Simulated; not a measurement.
## Structure optimisation: calcium, beta-Sn type

Method: DFT, revPBE, plane waves (420 eV) with PAW, scalar-relativistic. The PAW files were generated under PBE, with cores re-solved for the functional.

k-point mesh 10×10×7, Fermi-Dirac smearing 0.1 eV, no spin polarisation. Cell and atoms relax.

Starting structure:

```
Ca
1.0
    -3.47475    3.47475    1.89721
     3.47475   -3.47475    1.89721
     3.47475    3.47475   -1.89721
Ca
2
Direct
  0.00000 0.00000 0.00000
  0.75000 0.25000 0.50000
```

Q: What cell does the relaxation end in?

A: I4_1/amd with a = 6.937 Å, c = 3.748 Å (c/a = 0.540); 45.09 Å³ per atom against 45.81 at the start (-1.6 %).

Q: How much energy does the relaxation gain?

A: 0.9 meV per atom.

Path of the relaxation (the plane waves are chosen anew near the end, which can shift the energy a little):

| step | E − E(final) (meV/atom) | V (Å³/atom) | P (GPa) | max force (eV/Å) |
| --- | --- | --- | --- | --- |
| 0 | 0.89 | 45.813 | -0.21 | 0.000 |
| 1 | 0.28 | 45.534 | -0.13 | 0.000 |
| 2 | -0.03 | 45.087 | 0.00 | 0.000 |
| 3 | 0.00 | 45.087 | 0.00 | 0.000 |

The k-point mesh keeps fewer symmetry operations than the starting structure has, so the cell can leave it.

The revPBE relaxation behind this (2 atoms in its input) took 14 s of wall time on 2 threads of Intel Xeon Platinum 8488C (Sapphire Rapids). Command: `dft run input.yaml --threads 2 --pin off --max-ram 5120MiB --backend cpu --events-out ev --progress --plain --runs-dir out`. The host was shared with other jobs. The program was a development build.
